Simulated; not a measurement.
The elements of this relaxed trial crystal are hidden behind letters.

```
lattice vectors (Å)
   4.2026    0.0000    0.0000
  -2.1013    3.6396    0.0000
   0.0000    0.0000   19.9084
fractional positions
X 0.3333 0.6667 0.3749
X 0.6667 0.3333 0.8749
Z 0.3333 0.6667 0.0379
Z 0.6667 0.3333 0.5379
Z 0.0000 0.0000 0.2122
Z 0.0000 0.0000 0.7122
```

The calculation used an electronic-structure code, DFT PBE, scalar-relativistic, plane waves, PAW. Plane waves to 420 eV, a 12×12×2 mesh through Γ for the 6-atom cell and 0.10 eV Gaussian smearing; no spin polarisation.

```
Space group                                : P6_3mc (No. 186)
Conventional cell                          : a = 4.203 Å, c = 19.908 Å
Volume per atom                            : 50.75 Å³
Density                                    : 2.16 g/cm³
Formation energy                           : +0.05 eV/atom
Gap on the 12×12×2 mesh of the 6-atom cell : 0 eV (a metal)
```

Energies are uncorrected and count from the elements' standard states at the same level.

Problem. X is an s-block element of period 3 and Z is an s-block element of period 5. Which elements are they?

Solution. X = Na, Z = Sr, so the formula is NaSr2. Density times volume gives a mean mass of 2.16 × 50.75/1.6605 = 66.0 u per atom, and this set has 66.1 u. Among the elements that the hints allow, noble gases aside, only these give it. Na is surrounded by 6 Sr at 4.05 Å and 6 Na at 4.20 Å; Sr on its first site is surrounded by 3 Na at 4.05 Å and 9 Sr at 4.20–4.23 Å; Sr on its second site is surrounded by 3 Na at 4.05 Å and 9 Sr at 4.20–4.23 Å.

A structure relaxed within its symmetry needn't be a true minimum. Another cell of the same search, in I4/mmm, lies 37 meV/atom lower, so this cell isn't the stable form at this level.

Cost: 3 of the runs behind this (PBE cell relaxation; inputs of 3 to 6 atoms) needed 45 to 65 s of wall time each, on one thread of AMD EPYC 9R45 (Zen 5). Launch command: `dft run input.yaml --threads 1 --pin off --max-ram 2560MiB --backend cpu --events-out ev --progress --plain --runs-dir out`. The hosts were shared, so the times are rough. The program was a development build.
